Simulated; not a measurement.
NaTl single point

Input file of the program:

```yaml
crystal:
  lattice:
    - [5.351093, 0.0, 0.0]
    - [0.034145, 5.204564, 0.0]
    - [0.0, 0.0, 17.129208]
  atoms:
    - { symbol: Tl, position: [0.394466, 0.372804, 0.047901] }
    - { symbol: Tl, position: [0.820268, 0.827955, 0.280586] }
    - { symbol: Tl, position: [0.368857, 0.89942, 0.166622] }
    - { symbol: Tl, position: [0.861539, 0.343203, 0.397221] }
    - { symbol: Na, position: [0.85812, 0.862883, 0.054202] }
    - { symbol: Na, position: [0.364811, 0.374912, 0.273863] }
    - { symbol: Na, position: [0.860253, 0.36166, 0.158873] }
    - { symbol: Na, position: [0.380544, 0.838642, 0.389873] }
kpoints:
  mp_grid: { grid: [4, 4, 1], shift: [0.0, 0.0, 0.0] }
magnetization:
  spin_polarized: false
scf:
  occupations: { method: methfessel_paxton, width: 0.0589 }
  lower_state_search: "off"
  max_iter: 200
hamiltonian:
  pseudopotentials: { kind: paw }
  xc: r2scan
basis:
  ecutwfc: 500
  fft_grid_basis: typed
output:
  forces: true
  stress: true
  eigenvalues: true
  populations: true
  elf: true
  write_potential: true
  volumetric_format: npy
  dos:
    e_range: [-12, 8]
    de: 0.05
    projected: { site_lists: { Na: [Na], Tl: [Tl] } }
    method: { smearing: { sigma: 0.1, scheme: gaussian } }
checkpoint:
  read: saved_state
```

The run starts from an earlier solution of this cell. 

Parts of the output:

```
SCF iter   1: F=—  Δρ=4.46e-4  dr2=4.57e-4  dr2_τ=7.00e-4
SCF iter   2: F=—  S|Δr|=    0.00e0  Δρ=1.06e-4  dr2=1.04e-4  dr2_τ=4.17e-6
SCF iter   3: F=—  S|Δr|=    0.00e0  Δρ=4.25e-5  dr2=3.67e-5  dr2_τ=8.66e-7
SCF iter   4: F=—  S|Δr|=    0.00e0  Δρ=2.08e-5  dr2=5.55e-6  dr2_τ=2.40e-7
SCF iter   5: F=—  S|Δr|=    0.00e0  Δρ=1.12e-5  dr2=1.68e-6  dr2_τ=2.44e-8
SCF iter   6: F=—  S|Δr|=    0.00e0  Δρ=3.18e-6  dr2=1.47e-7  dr2_τ=4.25e-9
SCF iter   7: F=-51788.2127 eV  S|Δr|=    0.00e0  Δρ=9.91e-7  dr2=1.63e-8  dr2_τ=2.97e-10
Free energy (F): -51788.2127 eV
Harris-Foulkes:  -51788.2127 eV  (|F-HF|=6.13e-9)
Internal energy: -51788.2118 eV  (E = F + TS)
E sigma→0 (E₀):  -51788.2125 eV
Entropy (-TS):   -0.0009 eV (-0.118 meV/atom)
Fermi energy:    1.5285 eV
Step filling:    the computed levels leave a gap of 0.0402 eV = 0.7 smearing widths at the electron count; against every level under it full and every level over it empty, smearing changes F+E_penalty+E_count by +0.275 meV and its σ→0 estimate by +0.511 meV
--- Per-component energies (eV) ---
  E_band       = -1473.7288
  E_kinetic    = 1819.5290
  E_local      = -30920.0012  (includes V_loc(G=0)·N_el)
  E_nonlocal   = 1731.3840
  E_hartree    = 14001.8957
  E_xc         = -1015.0632
  E_vxc        = -842.4390  (∫ρ·V_xc dr)
  E_paw        = -41841.7247  (= ΣΔE_a)
  E_vpaw       = -1335.8334  (= ΣTr[D̂ρ^β])
  E_aug_tail   = 0.0000  (compensation charges beyond the density's cutoff)
  E_vtau       = 69.8338  (kinetic-family band-sum trace: ∫τ·v_τ [+ j·A + Jᵃ·Aᵃ] dr)
  E_ewald      = 4431.7145
  E_core_change = 4.0540  (= ΣΔE_core)
  E_smearing   = -0.0009  (= −TS)
--- Forces (eV/Å), atoms counted from 1 ---
  atom   1  Tl    -0.1957     0.1085     0.2692
  atom   2  Tl     0.6131     0.2719    -0.1154
  atom   3  Tl    -0.3313    -0.3012    -0.1726
  atom   4  Tl     0.0052    -0.1059    -0.3212
  atom   5  Na     0.1060    -0.0140    -0.2996
  atom   6  Na    -0.0971    -0.0198    -0.0489
  atom   7  Na     0.2104    -0.0857     0.3135
  atom   8  Na    -0.3106     0.1462     0.3749
--- Stress (GPa, compression-positive) ---
       -0.4534       0.0255       0.0057
        0.0255      -0.7132       0.1519
        0.0057       0.1519      -0.0531
  P = ⅓ Tr σ = -0.4066 GPa (-4.066 kbar)
--- Löwdin populations: 8 sites ---
  site symbol       q [e]
     0     Tl     13.5843
     1     Tl     13.7326
     2     Tl     13.7462
     3     Tl     13.5374
     4     Na      8.3006
     5     Na      8.3220
     6     Na      8.3364
     7     Na      8.2976
  spilling = 0.0016 (of n_electrons = 88.0000)
```

Total energies depend on the potentials used, so only differences within one code and one set of settings carry meaning.

Origin: a slab in vacuum, so it need not be a known compound. Caveats: the exchange-correlation potential is rough where the density is thin; the k mesh is coarse if the cell is a metal; stress is the mean over slab and vacuum.

Timing: the run behind this (8 atoms in its input) took 70 s of wall time on 2 threads (processor not recorded). The program was a development build.
